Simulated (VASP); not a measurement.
# Li (Im-3m) in VASP: notebook

The runs below take Li through density of states, electric field gradients, with PBE.

Program: VASP 6.6.1. These are calculated values, not measurements. Logs are shortened: lines on timing, memory, paths and dates and some standing lists are left out, and cuts for length are marked.

## Step 1: The crystal as given

It takes space group Im-3m (No. 229, cubic). Conventional cell: a = 3.436 Å, b = 3.436 Å, c = 3.436 Å, α = 90.00°, β = 90.00°, γ = 90.00°. Li (site symmetry m-3m) has 8 Li at 2.98 Å as nearest neighbours.

## Step 2: Density of states, PBE

The input, POSCAR:

```
Li
1.0
   -1.7177556387      1.7177556387      1.7177556387
    1.7177556387     -1.7177556387      1.7177556387
    1.7177556387      1.7177556387     -1.7177556387
Li
1
Direct
    0.0000000000      0.0000000000      0.0000000000
```

The input, INCAR.step1:

```
ALGO = Fast
EDIFF = 1E-6
ENCUT = 520
GGA = PE
ISIF = 2
ISMEAR = -1
LASPH = True
LCHARG = True
LREAL = False
LWAVE = False
NBANDS = 8
NELM = 100
PREC = Accurate
SIGMA = 0.03
```

The input, KPOINTS.step1:

```
k-points
0
Gamma
  14 14 14
```

The input, INCAR.step2:

```
ALGO = Fast
EDIFF = 1E-6
ENCUT = 520
GGA = PE
ICHARG = 11
ISIF = 2
ISMEAR = -5
LASPH = True
LCHARG = False
LORBIT = 10
LREAL = False
LWAVE = False
NBANDS = 8
NEDOS = 2001
NELM = 100
PREC = Accurate
SIGMA = 0.03
```

The input, KPOINTS.step2:

```
k-points
0
Gamma
  21 21 21
```

Potentials or basis: VASP PAW PBE potentials, release 64 (Li_sv).

Command:

```
$ cat potpaw_PBE.64/Li_sv/POTCAR > POTCAR
$ cp INCAR.step1 INCAR
$ cp KPOINTS.step1 KPOINTS
$ mpirun -np 1 vasp_std > vasp.out
$ cp INCAR.step2 INCAR
$ cp KPOINTS.step2 KPOINTS
$ mpirun -np 1 vasp_std > vasp.out
```

OUTCAR:

```text
EDIFF = 1E-6
   ENCUT = 520
   GGA = PE
   ICHARG = 11
   ISIF = 2
   ISMEAR = -5
   LASPH = True
   LORBIT = 10
   LREAL = False
   NELM = 100
   PREC = Accurate

 ion  position               nearest neighbor table
   1  0.000  0.000  0.000-

  LATTYP: Found a body centered cubic cell.
 ALAT       =     3.4355112774

  Lattice vectors:

 A1 = (  -1.7177556387,   1.7177556387,   1.7177556387)
 A2 = (   1.7177556387,  -1.7177556387,   1.7177556387)
 A3 = (   1.7177556387,   1.7177556387,  -1.7177556387)

Analysis of symmetry for initial positions (statically):
=====================================================================
 Subroutine PRICEL returns:
 Original cell was already a primitive cell.

 Routine SETGRP: Setting up the symmetry group for a
 body centered cubic supercell.

 Subroutine GETGRP returns: Found 48 space group operations
 (whereof 48 operations were pure point group operations)
 out of a pool of 48 trial point group operations.

The static configuration has the point symmetry O_h .

Analysis of symmetry for dynamics (positions and initial velocities):
=====================================================================
 Subroutine PRICEL returns:
 Original cell was already a primitive cell.

 Routine SETGRP: Setting up the symmetry group for a
 body centered cubic supercell.

 Subroutine GETGRP returns: Found 48 space group operations
 (whereof 48 operations were pure point group operations)
 out of a pool of 48 trial point group operations.

The dynamic configuration has the point symmetry O_h .

 Subroutine INISYM returns: Found 48 space group operations
 (whereof 48 operations are pure point group operations),
 and found     1 'primitive' translations

----------------------------------------------------------------------------------------

                                     Primitive cell

  volume of cell :      20.2742

  direct lattice vectors                    reciprocal lattice vectors
    -1.717755639  1.717755639  1.717755639     0.000000000  0.291077490  0.291077490
     1.717755639 -1.717755639  1.717755639     0.291077490  0.000000000  0.291077490
     1.717755639  1.717755639 -1.717755639     0.291077490  0.291077490  0.000000000

  length of vectors
     2.975240041  2.975240041  2.975240041     0.411645734  0.411645734  0.411645734

  position of ions in fractional coordinates (direct lattice)
     0.000000000  0.000000000  0.000000000

  ion indices of the primitive-cell ions
   primitive index   ion index
                 1           1

----------------------------------------------------------------------------------------

 KPOINTS: k-points

Automatic generation of k-mesh.
 Grid dimensions read from file:
 generate k-points for:   21   21   21

 Generating k-lattice:

  Cartesian coordinates                     Fractional coordinates (reciprocal lattice)
     0.000000000  0.013860833  0.013860833     0.047619048  0.000000000  0.000000000
     0.013860833  0.000000000  0.013860833     0.000000000  0.047619048  0.000000000
     0.013860833  0.013860833  0.000000000     0.000000000  0.000000000  0.047619048

  Length of vectors
     0.019602178  0.019602178  0.019602178

  Shift w.r.t. Gamma in fractional coordinates (k-lattice)
     0.000000000  0.000000000  0.000000000

 TETIRR: Found  10986 inequivalent tetrahedra from    55566

 Subroutine IBZKPT returns following result:
 ===========================================

 Found    286 irreducible k-points:

 Following reciprocal coordinates:
            Coordinates               Weight
  0.000000  0.000000  0.000000      1.000000
  0.047619  0.000000  0.000000     12.000000
  0.095238  0.000000  0.000000     12.000000
  0.142857  0.000000  0.000000     12.000000
  0.190476  0.000000  0.000000     12.000000
  0.238095  0.000000  0.000000     12.000000
[... 16 lines left out ...]
  0.142857  0.095238  0.000000     48.000000
  0.190476  0.095238  0.000000     48.000000
 [... further k-points ...]
   k-points           NKPTS =    286   k-points in BZ     NKDIM =    286   number of bands    NBANDS=      8
   number of dos      NEDOS =   2001   number of ions     NIONS =      1
   total plane-waves  NPLWV =  13824
   dimension x,y,z NGX =    24 NGY =   24 NGZ =   24
   dimension x,y,z NGXF=    48 NGYF=   48 NGZF=   48
   ions per type =               1
   NGX,Y,Z   is equivalent  to a cutoff of  13.41, 13.41, 13.41 a.u.
   NGXF,Y,Z  is equivalent  to a cutoff of  26.82, 26.82, 26.82 a.u.
 SYSTEM =  unknown system
   PREC   = accura    normal or accurate (medium, high low for compatibility)
   ISTART =      0    job   : 0-new  1-cont  2-samecut
   ICHARG =     11    charge: 1-file 2-atom 10-const
   ISPIN  =      1    spin polarized calculation?
   LNONCOLLINEAR =      F non collinear calculations
   LSORBIT =      F    spin-orbit coupling
   LASPH  =      T    aspherical Exc in radial PAW
   ENCUT  =  520.0 eV  38.22 Ry    6.18 a.u.   5.53  5.53  5.53*2*pi/ulx,y,z
   NELM   =    100;   NELMIN=  2; NELMDL=  0     # of ELM steps
   EDIFF  = 0.1E-05   stopping-criterion for ELM
   LREAL  =      F    real-space projection
   EDIFFG = 0.1E-04   stopping-criterion for IOM
   NSW    =      0    number of steps for IOM
   IBRION =     -1    ionic relax: 0-MD 1-quasi-New 2-CG
   NFREE  =      0    steps in history (QN), initial steepest desc. (CG)
   ISIF   =      2    stress and relaxation
   ISYM   =      2    0-nonsym 1-usesym 2-fastsym
   POTIM  = 0.5000    time-step for ionic-motion
   TEBEG  =    0.0;   TEEND  =   0.0 temperature during run
   PSTRESS=    0.0 pullay stress
   NELECT =       3.0000    total number of electrons
   NUPDOWN=      -1.0000    fix difference up-down
   EMIN   =  10.00;   EMAX   =-10.00  energy-range for DOS
   EFERMI =   0.00;   METHOD = LEGACY
   ISMEAR =    -5;   SIGMA  =   0.03  broadening in eV -4-tet -1-fermi 0-gaus
   EFERMI_NEDOS =   21; number of points for ismear=-14 and -15
   IALGO  =     68    algorithm
   IMIX   =      4    mixing-type and parameters
     AMIX     =   0.40;   BMIX     =  1.00
     AMIX_MAG =   1.60;   BMIX_MAG =  1.00
  volume/ion in A,a.u.               =      20.27       136.82
  Fermi-wavevector in a.u.,A,eV,Ry     =   0.865899  1.636312 10.201389  0.749781
  Thomas-Fermi vector in A             =   1.984209
   LORBIT       =     10    0 simple, 1 ext, 2 COOP (PROOUT), +10 PAW based schemes
   GGA     = PE    functional components
   LHFCALC =     F    Hartree Fock is set to
   AEXX    =    0.0000 exact exchange contribution
   IVDW    =     0    specifies the selected vdW correction
   LEPSILON=     F    determine dielectric tensor
   LRPA    =     F    only Hartree local field effects (RPA)
 non-spin polarized calculation
 RMM-DIIS sequential band-by-band and
 Fermi weights with tetrahedron method with Bloechl corrections
  energy-cutoff  :      520.00
  volume of cell :       20.27
 maximum number of plane-waves:       567
 NGX is ok and might be reduce to    24

 number of electron       3.0000000 magnetization

 Free energy of the ion-electron system (eV)
  ---------------------------------------------------
  ext. energy  EPLUGINS =         0.00000000
  ---------------------------------------------------
  free energy    TOTEN  =        -1.90461193 eV

  energy without entropy =       -1.90461193  energy(sigma->0) =       -1.90461193

 E-fermi :   0.6495     XC(G=0):  -7.0437

 val. band max:        0.6118525259   @ k =   0.2381   0.1905   0.0952
 cond. band min:       0.6513092754   @ k =   0.4286   0.0476   0.0000
 fundamental gap:      0.0394567495
 Fermi energy:         0.6495038986

 k-point     1 :       0.0000    0.0000    0.0000
  band No.  band energies     occupation
      1     -45.9051      2.00000
      2      -2.9356      2.00000
      3      15.2272      0.00000
      4      15.2272      0.00000
      5      15.2273      0.00000
      6      19.9983      0.00000
      7      19.9983      0.00000
      8      19.9983      0.00000

 k-point     2 :       0.0476    0.0000    0.0000
  band No.  band energies     occupation
      1     -45.9046      2.00000
      2      -2.8926      2.00000
      3      14.9378      0.00000
      4      14.9980      0.00000
      5      15.1515      0.00000
      6      19.1989      0.00000
      7      19.3295      0.00000
      8      20.3399      0.00000

 k-point     3 :       0.0952    0.0000    0.0000
  band No.  band energies     occupation
      1     -45.9034      2.00000
      2      -2.7638      2.00000
      3      14.0565      0.00000
      4      14.4520      0.00000
      5      14.9306      0.00000
      6      18.1947      0.00000
      7      18.3668      0.00000
      8      19.9667      0.00000

 k-point     4 :       0.1429    0.0000    0.0000
  band No.  band energies     occupation
      1     -45.9014      2.00000
      2      -2.5492      2.00000
      3      12.7262      0.00000
      4      13.7972      0.00000
      5      14.5905      0.00000
      6      17.4699      0.00000
      7      17.6532      0.00000
      8      19.8091      0.00000

 k-point     5 :       0.1905    0.0000    0.0000
  band No.  band energies     occupation
      1     -45.8989      2.00000
      2      -2.2485      2.00000
      3      11.2152      0.00000
      4      13.1488      0.00000
      5      14.1806      0.00000
      6      16.6748      0.00000
      7      17.4093      0.00000
      8      19.8991      0.00000
[... 177 lines left out ...]
 k-point    22 :       0.0952    0.0952    0.0000
  band No.  band energies     occupation
      1     -45.9003      2.00000
      2      -2.4201      2.00000
      3      12.6487      0.00000
      4      12.8181      0.00000
      5      14.0303      0.00000
      6      17.5194      0.00000
      7      17.8050      0.00000
      8      19.9011      0.00000

 k-point    23 :       0.1429    0.0952    0.0000
  band No.  band energies     occupation
      1     -45.8979      2.00000
      2      -2.1189      2.00000
      3      11.2281      0.00000
      4      12.1456      0.00000
      5      13.5058      0.00000
      6      17.3779      0.00000
      7      17.5948      0.00000
      8      20.0419      0.00000

 k-point    24 :       0.1905    0.0952    0.0000
  band No.  band energies     occupation
      1     -45.8952      2.00000
      2      -1.7324      2.00000
      3       9.7264      0.00000
      4      11.5774      0.00000
      5      13.0045      0.00000
      6      17.2036      0.00000
      7      17.4495      0.00000
      8      20.3159      0.00000

 [... further k-points ...]

------------------------ aborting loop because EDIFF is reached ----------------------------------------

  FORCE on cell =-STRESS in cart. coord.  units (eV):
  Direction    XX          YY          ZZ          XY          YZ          ZX
  --------------------------------------------------------------------------------------
  -------------------------------------------------------------------------------------
  Total       -0.0123753     -0.0123753     -0.0123753     -0.0000000     -0.0000000     -0.0000000
  in kB       -0.9779637     -0.9779637     -0.9779637     -0.0000000     -0.0000000     -0.0000000
  external PRESSURE =      -0.9779637 kB  Pullay stress =       0.0000000 kB

 VOLUME and BASIS-vectors are now :
 -----------------------------------------------------------------------------
  energy-cutoff  :      520.00
  volume of cell :       20.27
      direct lattice vectors                 reciprocal lattice vectors
    -1.717755639  1.717755639  1.717755639     0.000000000  0.291077490  0.291077490
     1.717755639 -1.717755639  1.717755639     0.291077490  0.000000000  0.291077490
     1.717755639  1.717755639 -1.717755639     0.291077490  0.291077490  0.000000000

 POSITION                                       TOTAL-FORCE (eV/Angst)
 -----------------------------------------------------------------------------------
      0.00000      0.00000      0.00000         0.000000     -0.000000      0.000000
 -----------------------------------------------------------------------------------
    total drift:                               -0.000000      0.000000     -0.000000

  FREE ENERGIE OF THE ION-ELECTRON SYSTEM (eV)
  ---------------------------------------------------
  free  energy   TOTEN  =        -1.9046119320 eV

  energy  without entropy=       -1.9046119320  energy(sigma->0) =       -1.90461193

 total charge

# of ion       s       p       d       tot
------------------------------------------
    1        2.033   0.041   0.000   2.074
```

It took 13 s on 1 thread of Intel Xeon 6975P-C (Granite Rapids), shared host; peak memory 0.16 GiB.

What came out:

```yaml
Valence_electrons_inside_the_program's_atomic_spheres: Li 2.07
```

States per cell in windows of 1 eV (zero at the Fermi level; states under -8 eV left out):
```
from (eV)  total  Li1_p  Li1_s  Li1_d
     -8.0   0.00   0.00   0.00   0.00
     -7.0   0.00   0.00   0.00   0.00
     -6.0   0.00   0.00   0.00   0.00
     -5.0   0.00   0.00   0.00   0.00
     -4.0   0.06   0.00   0.01   0.00
     -3.0   0.22   0.00   0.02   0.00
     -2.0   0.31   0.01   0.02   0.00
     -1.0   0.42   0.03   0.02   0.00
      0.0   0.52   0.05   0.01   0.00
      1.0   0.32   0.03   0.00   0.00
      2.0   0.13   0.02   0.00   0.00
      3.0   0.58   0.05   0.02   0.00
      4.0   0.46   0.05   0.01   0.00
      5.0   0.42   0.06   0.01   0.00
      6.0   0.62   0.09   0.03   0.00
      7.0   0.57   0.10   0.02   0.00
```

Caveat: the cutoff is under 1.25 times the usual one of these potentials, so pressure, stress and relaxed cells hold a basis-set (Pulay) error; tetrahedron occupations give inexact forces and stress in metals.

[end of part 1 of 2]
